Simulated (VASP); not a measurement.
SrTe:

```
Sr Te
1.0
     4.05531    0.00000    0.00000
     0.00000    4.05531    0.00000
     0.00000    0.00000    4.08037
Sr Te
1 1
Direct
  0.00000 0.00000 0.00000
  0.50000 0.50000 0.50000
```

The cell was built by a generator and needn't be a form met in nature.

The cell isn't the ideal one: epitaxial_xy strain -0.6%.

Base run:

| Property | Result |
| --- | --- |
| Program | VASP 6.6.1 |
| Functional | PBE |
| Potentials or basis | VASP PAW PBE potentials, release 64 (Sr_sv, Te) |
| Cutoff | 520 eV |
| k mesh | 6 × 6 × 6 |
| Occupations | fermi-dirac, width 0.02 eV |
| Spin | no spin polarisation |

Its results: band gap on the k mesh 0.41 eV, direct; pressure 0.8 GPa.

Task: The run is repeated on the same cell with these changes: functional from PBE to r2SCAN; occupations from fermi-dirac, width 0.02 eV to gaussian, width 0.01 eV. What comes out?

Result: Band gap on the k mesh 0.84 eV, direct; pressure 0.6 GPa.

Caveats: spin-orbit coupling is left out, which moves the levels of the heavy elements; the PAW data sets were made with another functional, which shifts forces and pressure a little (some runs).

A k mesh can miss the band edges.

Wall-clock times with 2 atoms in the input: PBE single point, 19 s; r2SCAN single point, 71 s. They ran on one MPI rank of Intel Xeon Platinum 8559C (Emerald Rapids). Launch command: `mpirun -np 1 vasp_std > vasp.out`. This isn't a like-for-like benchmark. The hosts were shared with other jobs, which can slow a run.
